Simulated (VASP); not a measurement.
A run of VASP 6.6.1 is set up as follows.

The input INCAR:

```
SYSTEM = ZrO2
PREC = Accurate
ENCUT = 520
EDIFF = 1E-6
ISMEAR = 0
SIGMA = 0.05
LREAL = .False.
LASPH = .True.
NELM = 80
ALGO = Normal
ISIF = 2
LWAVE = .False.
LCHARG = .True.
LDIPOL = .True.
IDIPOL = 3
DIPOL = 0.5 0.5 0.500
LVHAR = .True.
LVACPOTAV = .True.
KPAR = 2
```

KPOINTS

```
Automatic mesh
0
Gamma
  11 11 1
  0 0 0
```

File POSCAR:

```
ZrO2                                    
1.0
    3.5568744100      0.0000000000      0.0000000000
   -1.7784372000      3.0803435300      0.0000000000
    0.0000000000      0.0000000000     25.8518045800
  O               Zr            
     6     3
Direct
     1.0000000000000000    0.0000000000000000    0.3589883722945078
     0.3333330000000032    0.6666669999999968    0.4170996583380141
     0.6666669999999968    0.3333330000000032    0.4715689307484465
     0.0000000000000000    1.0000000000000000    0.5284272292515557
     0.3333330000000032    0.6666669999999968    0.5829003416619859
     0.6666669999999968    0.3333330000000032    0.6410116277054921
     0.6666669999999968    0.3333330000000032    0.3890153855783110
     0.3333330000000032    0.6666669999999968    0.4999980799999975
     1.0000000000000000    1.0000000000000000    0.6109846144216889
```

Potentials or basis: VASP PAW LDA potentials, release 64 (O, Zr_sv).

Run with:

```bash
$ cat potpaw_LDA.64/O/POTCAR potpaw_LDA.64/Zr_sv/POTCAR > POTCAR
$ mpirun -np 2 vasp_std > vasp.out
```

Problem. Predict the ionisation potential of the upper face.

Solution. 7.22 eV.

Problem. What does it give for the largest force?

Solution. 0.012 eV/Å.

Problem. What does it give for the band gap on the k mesh?

Solution. 3.67 eV, indirect (least direct gap 3.95 eV).

Forces in eV/Å, atoms in the order of the input:
```
O    0.000  0.000  0.005
O    0.000  0.000  0.005
O    0.000  0.000 -0.012
O    0.000  0.000  0.012
O    0.000  0.000 -0.005
O    0.000  0.000 -0.005
Zr   0.000  0.000  0.011
Zr   0.000  0.000  0.000
Zr   0.000  0.000 -0.011
```

Run time: the VASP run behind this took 2.2 min of wall time on 2 MPI ranks of Intel Xeon 6975P-C (Granite Rapids). The host was shared with other jobs.
